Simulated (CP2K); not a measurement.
Crystal: HgS.

```xyz
2
Lattice="3.7187 0.0000 0.0000 0.0000 3.7187 0.0000 0.0000 0.0000 3.7187" Properties=species:S:1:pos:R:3 pbc="T T T"
Hg    0.0000    0.0000    0.0000
S     1.8593    1.8593    1.8593
```

The cell was built by a generator and needn't be a form met in nature.

Base run:

- Program: CP2K 2026.2
- Functional: PBE
- Potentials or basis: POTENTIAL_UZH Hg GTH-PBE-q12, S GTH-PBE-q6; TZVP-MOLOPT-PBE-GTH basis
- Density cutoff: 9184 eV
- k mesh: 7 × 7 × 7
- Occupations: fermi-dirac, width 0.05 eV
- Spin: no spin polarisation

Its results: band gap on the k mesh none (metal or under the smearing width); pressure -7.1 GPa.

Question: After a change of settings the same cell gave: band gap on the k mesh none (metal or under the smearing width); pressure -9.6 GPa. Which change was it?
A. functional from PBE to BEEF-vdW
B. functional from PBE to HLE16
C. functional from PBE to LDA

Answer: B.

Caveats: the basis of atomic orbitals isn't converged, which shifts pressures, moduli and gaps; the potentials were made for a functional far from this one (some runs); the potentials were made for another functional, which shifts forces and pressure (some runs).

Cost: 7 timed runs behind this (inputs of 2 atoms) needed 17 to 47 s of wall time each (median 22 s), on one thread of Arm Neoverse V2. Among them: LDA band structure, 17 s; PBE single point, 20 s; BEEF-vdW single point, 23 s; HLE16 single point, 23 s. Each time covers all that its run computed. The hosts were shared, so the times are rough.
